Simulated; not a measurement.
The calculation used DFT PBE, scalar-relativistic, plane waves, PAW. Cutoff 420 eV, Γ-centred meshes of about 0.25 Å⁻¹ or finer for metals and 0.3 Å⁻¹ for insulators (2π included), Gaussian smearing. No spin polarisation.

These are static total energies at zero pressure.

Compare these two cells of Rb2PtC2, each relaxed at this level.

1.

Space group Immm (No. 71). a = 4.157 Å, b = 5.981 Å, c = 9.693 Å, α = 90.00°, β = 90.00°, γ = 90.00°
| atom | site | symmetry | x | y | z |
| --- | --- | --- | --- | --- | --- |
| Rb | 4j | mm2 | 0.5000 | 0.0000 | 0.6747 |
| Pt | 2a | mmm | 0.0000 | 0.0000 | 0.0000 |
| C | 4h | m2m | 0.5000 | 0.8892 | 0.0000 |

2.

Space group Immm (No. 71). a = 4.157 Å, b = 5.759 Å, c = 10.206 Å, α = 90.00°, β = 90.00°, γ = 90.00°
```tsv
atom	site	symmetry	x	y	z
Rb	4i	mm2	0.5000	0.5000	0.8234
Pt	2a	mmm	0.0000	0.0000	0.0000
C	4j	mm2	0.5000	0.0000	0.9351
```

Question: Which form is favoured at zero pressure, and by what margin per atom?

Answer: Cell 2 is lower, by 13 meV/atom. Cell 1 has space group Immm (No. 71), 24.1 Å³/atom and a gap of 0.13 eV on its mesh; cell 2 has space group Immm (No. 71), 24.4 Å³/atom and a gap of 0.10 eV. Counting C atoms around Pt and Rb (those within 1.25 times the shortest such distance or 1.15 times the sum of covalent radii; a plus sign parts nearer from farther groups), cell 1 has Rb 2+4, Pt 4 and cell 2 has Rb 4+2, Pt 4. Cell 1 and cell 2 both hold C–C pairs. Even the lower one lies +0.36 eV/atom against the reference forms of the elements (uncorrected), so neither is stable at this level. In cell 1, Rb has 2 C at 3.22 Å, 1 Rb at 3.39 Å, 2 Pt at 3.44 Å, 4 C at 3.55 Å and 2 Pt at 3.78 Å; around Pt lie 4 C at 2.18 Å, 4 Rb at 3.44 Å and 4 Rb at 3.78 Å; C is surrounded by 1 C at 1.33 Å, 2 Pt at 2.18 Å, 2 Rb at 3.22 Å and 4 Rb at 3.55 Å. In cell 2, Rb is surrounded by 2 C at 3.10 Å, 1 Pt at 3.30 Å, 2 C at 3.36 Å, 1 Rb at 3.60 Å and 2 C at 3.79 Å; around Pt lie 4 C at 2.18 Å and 2 Rb at 3.30 Å; C has 1 C at 1.32 Å, 2 Pt at 2.18 Å, 2 Rb at 3.10 Å and 2 Rb at 3.36 Å. Both come from trial cells of a structure search, whose lowest cell (P-3m1, 27.2 Å³/atom) lies 0.43 eV/atom below the lower of the two. The part of the Crystallography Open Database at hand lists Rb2PtC2 in space group No. 164, which no cell shown has.

These runs have no spin–orbit coupling, which can matter for Pt. Kohn–Sham gaps at this level usually fall short of measured ones. Small gaps are read on the mesh alone, and bands can cross between its points. Cells relaxed within their symmetry can be saddle points. Some candidate types were left out of the draw beforehand, so a known form may be missing.

Timing: 3 of the runs behind this (PBE cell relaxation; inputs of 5 atoms) needed 31 s to 2.9 min of wall time each, on one thread of Arm Neoverse V1. Launch command: `dft run input.yaml --threads 1 --pin off --max-ram 2560MiB --backend cpu --events-out ev --progress --plain --runs-dir out`. The hosts were shared with other jobs. The program was a development build.
